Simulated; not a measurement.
## LaTiO3: reading a single point

```xyz
5
Lattice="3.9970 0.0103 -0.0485 0.0103 3.8327 0.0503 -0.0485 0.0503 3.9446" Properties=species:S:1:pos:R:3 pbc="T T T"
O     2.0590    2.0026    3.8507
O     3.9418    1.9263    2.0052
O     1.9266    0.0310    1.9292
Ti    1.9843    2.0276    1.9600
La    0.0568    0.0459    0.0061
```

Single point with r2SCAN, collinear spin. Cutoff 500 eV, PAW datasets, 5×5×5 Γ-centred k mesh, fermi-dirac filling (width 0.1 eV).

No atom carries over 0.3 μB, and the net moment is 0.42 μB a cell; the state need not be the lowest.

Stress: The pressure is 3.9 GPa (compression positive), so with the atoms held at these fractions the cell would first expand; the forces are large, so a full relaxation may end otherwise. The principal stresses -1.0, 3.0, 9.8 GPa differ, so its shape would change too.
Formation energy: -3.42 eV an atom against the elements' usual phases (free molecules for gases, crystals otherwise, with no correction for O₂ or N₂), so it is bound against them; other compounds may still compete. Relaxing would lower it.
Contacts: O–Ti at 1.84 Å: least valence density 0.93 e/Å³ and ELF 0.20 there. La–O at 2.63 Å: least valence density 0.26 e/Å³ and ELF 0.12 there. Both are smooth PAW fields, read partly inside the augmentation spheres.
Electronic structure: It is a metal, with about 2 states/eV a cell as the mean within 0.25 eV of the Fermi level, mostly Ti d (62 %), La f (17 %) and La d (14 %).
Forces: The largest is on Ti4: 1.87 eV/Å, components (-0.05, -1.73, -0.70). It makes 158° with the line to a nearest neighbour, O3 at 1.84 Å, pointing away from it.
Charges: Bader charges in e: La +2.03, Ti +2.08, O -1.39 to -1.35. In the mean Ti gives up most and O takes most.

Origin: a strained cell with displaced atoms, so it need not be a known compound. Caveats: correlation that this level lacks may open a gap in such a compound; the k mesh is coarse if the cell is a metal; atoms or cell far from equilibrium; f levels without a U or exact exchange are poorly placed.

Time and hardware: the run behind this (5 atoms in its input) needed 2.1 min of wall time on one thread (processor not recorded). The program was a development build.
